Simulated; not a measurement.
Level of theory: DFT PBE, scalar-relativistic, plane waves, PAW. All cells share a 420 eV cutoff and Γ-centred k meshes spaced at most about 0.3 Å⁻¹ (about 0.25 or finer for metals, 2π included). No spin polarisation.

These are static total energies at zero pressure.

Two relaxed structures of MgCdSeS2:

A.

```
CELL_PARAMETERS angstrom
-2.53081 3.04173 4.75893
2.53081 -3.04173 4.75893
2.53081 3.04173 -4.75893
ATOMIC_POSITIONS crystal
Mg 0.00000 0.50000 0.50000
Cd 0.50000 0.50000 0.00000
Se 0.00000 0.00000 0.00000
S 0.74430 0.74430 0.00000
S 0.25570 0.25570 0.00000
```

B.

```
CELL_PARAMETERS angstrom
4.90978 0.00000 0.00000
0.00000 4.90978 0.00000
0.00000 0.00000 5.31077
ATOMIC_POSITIONS crystal
Mg 0.00000 0.00000 0.00000
Cd 0.50000 0.50000 0.50000
Se 0.50000 0.50000 0.00000
S 0.00000 0.50000 0.50000
S 0.50000 0.00000 0.50000
```

Question: Which form is favoured at zero pressure, and by what margin per atom?

Answer: A is lower, by 129 meV/atom. A has space group Immm (No. 71), 29.3 Å³/atom and no gap on its mesh; B has space group P4/mmm (No. 123), 25.6 Å³/atom and no gap. Counting S or Se atoms around Cd and Mg (for each partner element, those within 1.25 times its shortest distance or 1.15 times the sum of covalent radii, where it is the nearest in units of that sum or under 1.3; the shortest distance is added where it is long for a bond), A has Mg 2, Cd 2 and B has Mg 4 from 3.5 Å, Cd 6. The lower one is the more open, so pressure narrows the difference. Even the lower one lies +0.15 eV/atom against the reference forms of the elements (uncorrected), so neither is stable at this level. Both come from invented guesses. The lowest form computed isn't among them: it has space group P4/nmm (No. 129), 23.6 Å³/atom and lies 0.81 eV/atom below the best shown.

Cells relaxed within their symmetry can be saddle points. Some candidate types were left out of the draw beforehand, so a known form may be missing.
